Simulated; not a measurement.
Crystal: CoS.

```xyz
4
Lattice="3.1098 3.1098 0.0000 -3.1098 3.1098 0.0000 0.0000 0.0000 3.1098" Properties=species:S:1:pos:R:3 pbc="T T T"
Co    0.0000    0.0000    0.0000
Co    0.0000    3.1098    0.0000
S     1.5549    1.5549    1.5549
S    -1.5549    1.5549    1.5549
```

Measurements of this composition are mostly on another form, of space group No. 194.

The cell isn't the ideal one: another cell of the same crystal, with 4 atoms.

Base run:

* Program: an electronic-structure code
* Functional: LDA
* Potentials or basis: built-in PAW
* Cutoff: 420 eV (not typed: the program's choice for these potentials)
* k mesh: 4 × 4 × 6
* Occupations: gaussian, width 0.05 eV
* Spin: collinear spin, antiferromagnetic start
* Starting moments: [2.0, -2.0, 0.0, 0.0] μB
* Hubbard terms: Co d U = 6 eV

Its results: band gap on the k mesh none (metal or under the smearing width); pressure -5.9 GPa; net moment 0.00 μB per cell; site moments Co +2.53, -2.53; S -0.00, +0.00 μB.

Task: The run is repeated on the same cell with these changes: spin from collinear spin, antiferromagnetic start to collinear spin, ferrimagnetic start; moments at the start from [2.0, -2.0, 0.0, 0.0] to [2.0, -1.0, 0.0, 0.0]. What comes out?

Result: Band gap on the k mesh none (metal or under the smearing width); pressure -5.9 GPa; net moment 0.12 μB per cell; site moments Co +2.57, -2.49; S +0.01 μB.

Caveats: the magnetic or orbital state may not be the lowest; the PAW data sets come from PBE, with cores solved anew for the run's functional, which leaves a small shift of forces and pressure.

Of two timed runs behind this (LDA+U single point; inputs of 4 atoms), the shorter took 13 s of wall time and the longer 24 s, on 2 threads of Intel Xeon at 2.7 GHz. Launch command: `dft run input.yaml --threads 2 --pin off --max-ram 5632MiB --backend cpu --events-out ev --progress --plain --runs-dir out`. The hosts were shared with other jobs. The program was a development build.
